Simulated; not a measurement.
input.yaml

```yaml
crystal:
  lattice:
    - [0.0, 2.4111428816, 2.4111428816]
    - [2.4111428816, 0.0, 2.4111428816]
    - [2.4111428816, 2.4111428816, 0.0]
  atoms:
    - { symbol: Sn, position: [0.0, 0.0, 0.0] }
hamiltonian:
  xc: revpbe
  pseudopotentials:
    kind: paw
    paw:
      Sn: "pseudopotentials/Sn.paw"
basis:
  ecutwfc: 420
  fft_grid_basis: typed
kpoints:
  mp_grid: { grid: [11, 11, 11], shift: [0, 0, 0] }
magnetization:
  spin_polarized: false
scf:
  occupations: { method: fermi_dirac, width: 0.1 }
relax:
  max_steps: 60
  f_tol: 0.01
  cell: {}
```

Output

```
Engine: dft, aarch64-unknown-linux-gnu
Pseudopotentials: kind: paw
Pseudopotential: Sn, paw, valence charge 14, recommended cutoff 420 eV (normal) 
Functional definition: revPBE
  parameter kappa = 1.245
  parameter beta = 0.06672455060314922
  exchange = pbe_x(kappa = kappa, mu = beta*pi^2/3)
  correlation = pbe_c(beta = beta)
Crystal: 1 atoms, lattice volume = 28.035 Å³
Basis set: ecut = 420 eV, 537 PW (Γ), exchange–correlation on 48×48×48 points (8 copies of the dense FFT grid, shifted against one another)
Bands: 11, of which v1, the nominal top of the filled ones, is band 7 counted from 1 (6 counted from 0)
Symmetry: 48 space group operations
Space group: Fm-3m (ITA 225), of the structure as read, at distance tolerance 3.0e-5 Å
k-points: 56 of 1331
Non-local potential: Sn, projectors of the file, l = 0: 2, l = 1: 2, l = 2: 2, l = 3: 2
PAW form: soft (Blöchl's): semilocal exchange-correlation on the pseudo side does not see the compensation charge
PAW frozen core: Sn, regenerated for the run's functional, and the local potential with it (the file was generated under x = pbe(κ = 0.804, μ = 0.2195149727645171), c = pbe(β = 0.06672455060314922))
PAW one-centre angular grid: Sn, 590 points (default); XC on 64 Gauss nodes
Initial density: superposition of atomic densities (neutral atoms: chi_scale 0, normalization atom), corrected by the library's trained network
Initial wavefunctions: pseudopotential atomic-orbital guess
Functional: x = revpbe(κ = 1.245, μ = 0.2195149727645171), c = pbe(β = 0.06672455060314922)
SCF iter   1: F=—  HF=-6030.251983 eV  |F-HF|=—  |Δ(HF+E_count)|=         —  Δρ=1.67e-3  dr2=5.12e-4  ethr=1.77e-3  ⟨swp⟩=5.0  Hψ=3610  notcnv=0
SCF iter   2: F=—  HF=-6030.251282 eV  |F-HF|=—  |Δ(HF+E_count)|=   7.01e-4  Δρ=7.41e-4  dr2=1.11e-4  ethr=3.66e-6  ⟨swp⟩=2.0  Hψ=1392  notcnv=0
SCF iter   3: F=—  HF=-6030.251302 eV  |F-HF|=—  |Δ(HF+E_count)|=   2.02e-5  Δρ=2.37e-4  dr2=1.34e-5  ethr=7.96e-7  ⟨swp⟩=1.1  Hψ=613  notcnv=0
SCF iter   4: F=—  HF=-6030.251305 eV  |F-HF|=—  |Δ(HF+E_count)|=   2.79e-6  Δρ=1.89e-5  dr2=6.36e-8  ethr=9.56e-8  ⟨swp⟩=2.5  Hψ=912  notcnv=0
iter 5 did not close the SCF: its close was put off for the readings that it lacked (scf_convergence_deferred on its scf_iter line)
SCF iter   5: F=-6030.251305 eV  HF=-6030.251305 eV  |F-HF|=5.07e-10  |Δ(HF+E_count)|=   4.35e-8  Δρ=1.72e-6  dr2=9.03e-10  ethr=4.54e-10  ⟨swp⟩=2.0  Hψ=996  notcnv=0
SCF iter   6: F=-6030.251305 eV  HF=-6030.251305 eV  |F-HF|=3.46e-11  |Δ(HF+E_count)|=  1.63e-10  Δρ=3.63e-7  dr2=3.64e-11  ethr=6.45e-12  ⟨swp⟩=1.8  Hψ=1937  notcnv=0
SCF 1 converged in 6 iterations: F = -6030.251305 eV  dr2 = 3.64e-11
relax step   1: F+E_penalty+E_count = -6030.25130497 eV  Δ(F+E_penalty+E_count) = +0.000e0 eV  max|allowed force component| = 0.000e0 eV/Å  Δτ_max = 0.0000 Å  P = +1.002 GPa  Ω = 28.035 Å³  (6 SCF iters, dr2 threshold 1.00e-7 eV, accepted)
Crystal: 1 atoms, lattice volume = 28.663 Å³
Initial density: handed on by an earlier stage of this run
Initial wavefunctions: those handed on with the density
iter 1 solved again at ethr=6.00e-8 eV; its pass at ethr=3.10e-3 eV (dr2=8.40e-6 eV) is discarded
SCF iter   1: F=—  HF=-6030.253039 eV  |F-HF|=—  |Δ(HF+E_count)|=         —  Δρ=2.40e-4  dr2=1.55e-5  ethr=6.00e-8  ⟨swp⟩=3.1  Hψ=5586  notcnv=0
SCF iter   2: F=—  HF=-6030.253040 eV  |F-HF|=—  |Δ(HF+E_count)|=   3.60e-7  Δρ=1.32e-4  dr2=3.34e-6  ethr=6.00e-8  ⟨swp⟩=2.9  Hψ=1010  notcnv=0
SCF iter   3: F=—  HF=-6030.253041 eV  |F-HF|=—  |Δ(HF+E_count)|=   1.18e-6  Δρ=1.75e-5  dr2=1.08e-7  ethr=2.38e-8  ⟨swp⟩=1.6  Hψ=668  notcnv=0
SCF iter   4: F=-6030.253041 eV  HF=-6030.253041 eV  |F-HF|=4.37e-10  |Δ(HF+E_count)|=   1.42e-8  Δρ=1.92e-6  dr2=1.15e-9  ethr=7.14e-10  ⟨swp⟩=4.6  Hψ=1864  notcnv=0
SCF 2 converged in 4 iterations: F = -6030.253041 eV  dr2 = 1.15e-9
relax step   2: F+E_penalty+E_count = -6030.25304100 eV  Δ(F+E_penalty+E_count) = -1.736e-3 eV  max|allowed force component| = 0.000e0 eV/Å  Δτ_max = 0.0000 Å  P = -0.025 GPa  Ω = 28.663 Å³  energy of the carried Pulay correction = -1.382e-4 eV  (4 SCF iters, dr2 threshold 1.00e-7 eV, accepted)
Initial wavefunctions: pseudopotential atomic-orbital guess (no wavefunctions were taken with the density)
iter 1 solved again at ethr=6.34e-8 eV; its pass at ethr=3.10e-3 eV (dr2=8.88e-6 eV) is discarded
SCF iter   1: F=—  HF=-6030.253175 eV  |F-HF|=—  |Δ(HF+E_count)|=         —  Δρ=2.38e-5  dr2=2.74e-8  ethr=6.34e-8  ⟨swp⟩=2.8  Hψ=5169  notcnv=0
SCF iter   2: F=—  HF=-6030.253173 eV  |F-HF|=—  |Δ(HF+E_count)|=   1.97e-6  Δρ=1.08e-5  dr2=5.60e-9  ethr=1.96e-10  ⟨swp⟩=2.0  Hψ=1005  notcnv=0
SCF iter   3: F=—  HF=-6030.253173 eV  |F-HF|=—  |Δ(HF+E_count)|=   1.65e-8  Δρ=2.99e-6  dr2=3.99e-10  ethr=4.00e-11  ⟨swp⟩=2.0  Hψ=731  notcnv=0
SCF iter   4: F=—  HF=-6030.253173 eV  |F-HF|=—  |Δ(HF+E_count)|=   1.77e-9  Δρ=3.51e-7  dr2=1.60e-11  ethr=2.85e-12  ⟨swp⟩=2.0  Hψ=1008  notcnv=0
SCF iter   5: F=-6030.253173 eV  HF=-6030.253173 eV  |F-HF|=9.09e-13  |Δ(HF+E_count)|=  1.00e-11  Δρ=8.89e-9  dr2=1.48e-14  ethr=1.00e-12  ⟨swp⟩=5.0  Hψ=1867  notcnv=0
SCF 3 converged in 5 iterations: F = -6030.253173 eV  dr2 = 1.48e-14
relax step   3: F+E_penalty+E_count = -6030.25317294 eV  Δ(F+E_penalty+E_count) = -1.319e-4 eV  max|allowed force component| = 0.000e0 eV/Å  Δτ_max = 0.0000 Å  P = -0.027 GPa  Ω = 28.663 Å³  stress off target by 2.68e-2 GPa  SCF on the basis re-selected at this cell (its energy is not comparable with the rows above)  (5 SCF iters)
basis re-selected at this cell: Δ(F+E_penalty+E_count) = -1.319e-4 eV, ΔP = -0.002 GPa vs the last step (what re-selecting the basis moved, of the pressure what is left beyond the Pulay correction that the steps carried, after the strain that the cell walked since its last selection, with what the two solves' SCF thresholds leave and, on support functions, any second-order correction that the steps lacked; it is no measure of the basis error at this ecutwfc). This SCF's stress stands 2.68e-2 GPa from its target on what of the cell is left free (relax.cell.stress_tol is 5.00e-2 GPa) and its largest allowed force component is 0.00e0 eV/Å (relax.f_tol is 1.00e-2 eV/Å): within both
SCF converged after 5 iterations
Free energy (F): -6030.253173 eV
Harris-Foulkes:  -6030.253173 eV  (|F-HF|=9.09e-13)
Internal energy: -6030.237382 eV  (E = F + TS)
E sigma→0 (E₀):  -6030.245277 eV
Entropy (-TS):   -0.015791 eV (-15.791 meV/atom)
Fermi energy:    10.220867 eV
--- Per-component energies (eV) ---
  E_band       = -89.999338
  E_kinetic    = 185.038216
  E_local      = -859.737059  (includes V_loc(G=0)·N_el)
  E_nonlocal   = -33.285695
  E_hartree    = 532.865806
  E_xc         = -383.069769
  E_vxc        = -95.415040  (∫ρ·V_xc dr)
  E_paw        = -4140.252494  (= ΣΔE_a)
  E_vpaw       = -352.331369  (= ΣTr[D̂ρ^β])
  E_aug_tail   = -0.000000  (compensation charges beyond the density's cutoff)
  E_ewald      = -1331.815404
  E_core_change = 0.019018  (= ΣΔE_core)
  E_smearing   = -0.015791  (= −TS)
  E_closure    = 0.000000  (closes the sum)
  Σ components = -6030.253173   (vs F -6030.253173, Δ=0.00e0)
--- Forces (eV/Å), atoms counted from 1 ---
  atom   1  Sn    -0.00000000     0.00000000    -0.00000000
  max |Σ_I F_I| component: 4.93e-31 eV/Å
--- Stress (GPa, compression-positive) ---
       -0.026763       0.000000       0.000000
        0.000000      -0.026763       0.000000
        0.000000       0.000000      -0.026763
  P = ⅓ Tr σ = -0.0268 GPa (-0.268 kbar)
--- Relaxed structure (2 steps of the walk, 2 accepted, 1 SCFs on fresh bases) ---
  F+E_penalty+E_count = -6030.25317294 eV   max|allowed force component| = 0.000e0 eV/Å   (the final SCF, on the basis selected at the relaxed cell)
  cell:  # Å, volume = 28.6629 Å³
    - [-5.095372032895589e-35, 2.42901457864287, 2.4290145786428696]
    - [2.4290145786428696, -2.038148813158236e-34, 2.4290145786428696]
    - [2.4290145786428696, 2.42901457864287, 2.0381488131582358e-34]
  atoms:
    - { symbol: Sn, position: [0.0, 0.0, 0.0] }
```

Launched by

```sh
dft run input.yaml --threads 2 --pin off --max-ram 5120MiB --backend cpu --events-out ev --progress --plain --runs-dir out
```

On 2 threads of Arm Neoverse V2 (shared host) this took about 1.2 s of wall time and 2.2 s of CPU time.
